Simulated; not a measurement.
Theory: DFT PBE, scalar-relativistic, plane waves, PAW. All cells share a 420 eV cutoff and Γ-centred k meshes spaced at most about 0.3 Å⁻¹ (about 0.25 or finer for metals, 2π included). No spin polarisation.

These are static total energies at zero pressure.

**Question.** Which of these relaxed structures of Mg₂ZnS₃ is the lowest in energy?
A.

```cif
data_structure
_symmetry_space_group_name_H-M 'P4/mmm'
_symmetry_Int_Tables_number 123
_cell_length_a 3.5723
_cell_length_b 3.5723
_cell_length_c 10.5655
_cell_angle_alpha 90.000
_cell_angle_beta 90.000
_cell_angle_gamma 90.000
_cell_volume 134.83
loop_
_atom_site_label
_atom_site_type_symbol
_atom_site_symmetry_multiplicity
_atom_site_Wyckoff_symbol
_atom_site_fract_x
_atom_site_fract_y
_atom_site_fract_z
_atom_site_occupancy
Mg1 Mg 2 g 0.00000 0.00000 0.78225 1
Zn1 Zn 1 d 0.50000 0.50000 0.50000 1
S1 S 1 a 0.00000 0.00000 0.00000 1
S2 S 2 h 0.50000 0.50000 0.29202 1
```

B.

```cif
data_structure
_symmetry_space_group_name_H-M 'Pmm2'
_symmetry_Int_Tables_number 25
_cell_length_a 3.4425
_cell_length_b 3.5268
_cell_length_c 9.8558
_cell_angle_alpha 90.000
_cell_angle_beta 90.000
_cell_angle_gamma 90.000
_cell_volume 119.66
loop_
_atom_site_label
_atom_site_type_symbol
_atom_site_symmetry_multiplicity
_atom_site_Wyckoff_symbol
_atom_site_fract_x
_atom_site_fract_y
_atom_site_fract_z
_atom_site_occupancy
Mg1 Mg 1 a 0.00000 0.00000 0.96924 1
Mg2 Mg 1 b 0.00000 0.50000 0.63930 1
Zn1 Zn 1 c 0.50000 0.00000 0.31725 1
S1 S 1 d 0.50000 0.50000 0.85296 1
S2 S 1 d 0.50000 0.50000 0.17456 1
S3 S 1 c 0.50000 0.00000 0.54669 1
```

C.

```cif
data_structure
_symmetry_space_group_name_H-M 'Cmc2_1'
_symmetry_Int_Tables_number 36
_cell_length_a 11.9554
_cell_length_b 6.9007
_cell_length_c 6.4342
_cell_angle_alpha 90.000
_cell_angle_beta 90.000
_cell_angle_gamma 90.000
_cell_volume 530.82
loop_
_atom_site_label
_atom_site_type_symbol
_atom_site_symmetry_multiplicity
_atom_site_Wyckoff_symbol
_atom_site_fract_x
_atom_site_fract_y
_atom_site_fract_z
_atom_site_occupancy
Mg1 Mg 8 b 0.83492 0.66866 0.50374 1
Zn1 Zn 4 a 0.00000 0.16336 0.50484 1
S1 S 4 a 0.00000 0.84415 0.37303 1
S2 S 8 b 0.83844 0.32846 0.38732 1
```

D.

```cif
data_structure
_symmetry_space_group_name_H-M 'P-4m2'
_symmetry_Int_Tables_number 115
_cell_length_a 3.5134
_cell_length_b 3.5134
_cell_length_c 11.7326
_cell_angle_alpha 90.000
_cell_angle_beta 90.000
_cell_angle_gamma 90.000
_cell_volume 144.83
loop_
_atom_site_label
_atom_site_type_symbol
_atom_site_symmetry_multiplicity
_atom_site_Wyckoff_symbol
_atom_site_fract_x
_atom_site_fract_y
_atom_site_fract_z
_atom_site_occupancy
Mg1 Mg 2 g 0.50000 0.00000 0.59604 1
Zn1 Zn 1 b 0.50000 0.50000 0.00000 1
S1 S 2 g 0.50000 0.00000 0.37530 1
S2 S 1 a 0.00000 0.00000 0.00000 1
```

**Answer.** C. The next of these, D, lies 281 meV/atom higher. Forms: C Cmc2_1; D P-4m2; B Pmm2; A P4/mmm. Counting S atoms around Mg and Zn (those within 1.25 times the shortest such distance or 1.15 times the sum of covalent radii, 1.27 where that leaves under three; a plus sign parts nearer from farther groups; a slash parts the counts of unlike sites): C has Mg 4, Zn 4; D has Mg 5, Zn 4; B has Mg 6/4+4, Zn 3; A has Mg 1+4, Zn 2. All come from invented guesses.

Weakly bound directions are ill-defined at this level, which has no dispersion term (P-4m2), and this can change margins and order among such cells. Cells relaxed within their symmetry can be saddle points. Some candidate types were left out of the draw beforehand, so a known form may be missing.
